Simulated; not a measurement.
Structure: LaIn₃N₄ as one 8-atom ordering (P3m1) on the wurtzite lattice, at its r2SCAN minimum. Around In lie 4 N at 2.17–2.21 Å; around In lie 4 N at 2.16–2.19 Å; around In lie 4 N at 2.18–2.19 Å; around La lie 4 N at 2.30–2.49 Å; around N lie 4 In at 2.17–2.19 Å; around N lie 1 In at 2.16 Å and 3 La at 2.30 Å; around N lie 4 In at 2.18–2.19 Å; around N lie 3 In at 2.21 Å and 1 La at 2.49 Å.

Space group P3m1 (No. 156). a = 3.653 Å, b = 3.653 Å, c = 11.799 Å, α = 90.00°, β = 90.00°, γ = 120.00°
```
atom  site  symmetry       x       y       z
  In    1b       3m.  0.3333  0.6667  0.0136
  In    1b       3m.  0.3333  0.6667  0.4850
  In    1c       3m.  0.6667  0.3333  0.2490
  La    1c       3m.  0.6667  0.3333  0.7457
   N    1b       3m.  0.3333  0.6667  0.1979
   N    1b       3m.  0.3333  0.6667  0.6678
   N    1c       3m.  0.6667  0.3333  0.4338
   N    1c       3m.  0.6667  0.3333  0.9571
```

4 runs of a plane-wave code on this cell differ in the functional (and in the settings that go with it). Levels are in eV from each run's valence top; v1 is the last filled band, c1 the first empty one.

Run A, mean stress -1.0 GPa (compression positive):
```
point     v2     v1    c1    c2
    Γ  -0.02  -0.02  1.21  2.91
    M  -0.49  -0.09  3.96  4.28
    K  -1.00  -0.16  3.96  4.56
    A   0.00   0.00  1.75  2.06
    L  -0.41  -0.29  3.92  4.34
    H  -0.83  -0.27  3.95  4.70
```

Run B, mean stress -1.1 GPa (compression positive):
```
point     v2     v1    c1    c2
    Γ  -0.01  -0.01  1.83  3.59
    M  -0.52  -0.11  4.66  4.97
    K  -1.04  -0.18  4.65  5.27
    A   0.00   0.00  2.38  2.71
    L  -0.43  -0.31  4.61  5.03
    H  -0.85  -0.29  4.63  5.41
```

Run C, mean stress 0.0 GPa (compression positive):
```
point     v2     v1    c1    c2
    Γ  -0.02  -0.02  0.68  2.25
    M  -0.40  -0.02  3.17  3.62
    K  -0.86  -0.08  3.37  3.87
    A   0.00   0.00  1.16  1.49
    L  -0.33  -0.21  3.12  3.72
    H  -0.68  -0.17  3.37  3.98
```

Run D, mean stress +2.8 GPa (compression positive):
```
point     v2     v1    c1    c2
    Γ  -0.02  -0.02  0.44  1.95
    M  -0.37  -0.02  2.83  3.25
    K  -0.83  -0.08  3.07  3.48
    A   0.00   0.00  0.92  1.23
    L  -0.31  -0.23  2.79  3.36
    H  -0.64  -0.17  3.06  3.60
```

Task: Match the runs to PBE, r2SCAN, HSE06, PBE0.

Result: A is HSE06, B is PBE0, C is r2SCAN, D is PBE. In order of the gap: PBE 0.44, r2SCAN 0.68, HSE06 1.21, PBE0 1.83 eV. The stress vanishes for r2SCAN, which relaxed the cell.

No spin polarisation. The prototype was imposed, so other structures may be more stable.

No spin-orbit coupling is included; it can move band edges with weight on the heavy atoms by tenths of an eV.

The stress of a hybrid is loosely converged in these runs.

The meshes of the hybrids are coarse, so their gaps aren't converged to the digits shown.

Wall-clock times with 8 atoms in the input: PBE band structure, 17 s on 2 threads; r2SCAN single point, 22 s on 2 threads; PBE relaxation, 71 s on 2 threads; r2SCAN relaxation, 73 s on 2 threads; HSE06 single point, 78 s on one NVIDIA H100 GPU, with 2 threads; PBE0 single point, 82 s on one NVIDIA H100 GPU, with 2 threads. They ran on 2 threads of AMD EPYC 7R13 (Zen 3), plus one NVIDIA H100 GPU for 2 of the runs. The times give a sense of scale, and aren't a controlled comparison. The hosts were shared, so the times are rough. The program was a development build.
